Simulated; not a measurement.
The calculation used DFT PBE, scalar-relativistic, plane waves, PAW. Settings: cutoff 420 eV, Γ-centred meshes spaced at most about 0.3 Å⁻¹, and about 0.25 Å⁻¹ or finer for metals (2π included), Gaussian smearing. No spin polarisation in the final relaxations.

All energies are static (0 K, no zero-point motion). All come from trial cells, and lower structures may exist. The sheets are periodic along a and b; c holds vacuum.

Task: Order these relaxed structures of InAs by energy, lowest first, with the energy over the lowest of them.
A.

```xyz
4
Lattice="3.5524 0.0000 0.0000 0.0000 5.1771 0.0000 0.0000 0.0000 29.1920" Properties=species:S:1:pos:R:3 pbc="T T F"
In    0.0000    0.0071    9.8831
In    1.7762    2.5815    9.8831
As    0.0000    4.7133    7.1169
As    1.7762    3.0523    7.1169
```

B.

```xyz
4
Lattice="4.3826 0.0000 0.0000 -2.1913 3.7954 0.0000 0.0000 0.0000 31.0567" Properties=species:S:1:pos:R:3 pbc="T T F"
In    0.0000    2.5303    7.9309
In    2.1913    1.2651   10.0691
As    0.0000    2.5303   10.9514
As    2.1913    1.2651    7.0486
```

Result: B (0 meV/atom), A (214 meV/atom). Forms: B p-3m1; A pma2. Counting As atoms around In (those within 1.25 times the shortest such distance or 1.15 times the sum of covalent radii; a plus sign parts nearer from farther groups): B has In 3+1; A has In 1. A holds As–As chains (shortest 2.43 Å); in B the shortest As–As distance is 4.38 Å.

Cells relaxed within their symmetry can be saddle points. Some structure types and database cells were kept out of the candidates from the start, so a known form may be missing.

Run times: of two of the runs behind this (PBE cell relaxation; inputs of 4 atoms), the shorter took 3.3 min of wall time and the longer 25 min, on one thread of Arm Neoverse V1 or Intel Xeon at 2.5 GHz (Skylake/Cascade Lake). Launch command of the longer: `dft run input.yaml --threads 1 --pin off --max-ram 2560MiB --backend cpu --events-out ev --progress --plain --runs-dir out`. The hosts were shared, so the times are rough. The program was a development build.
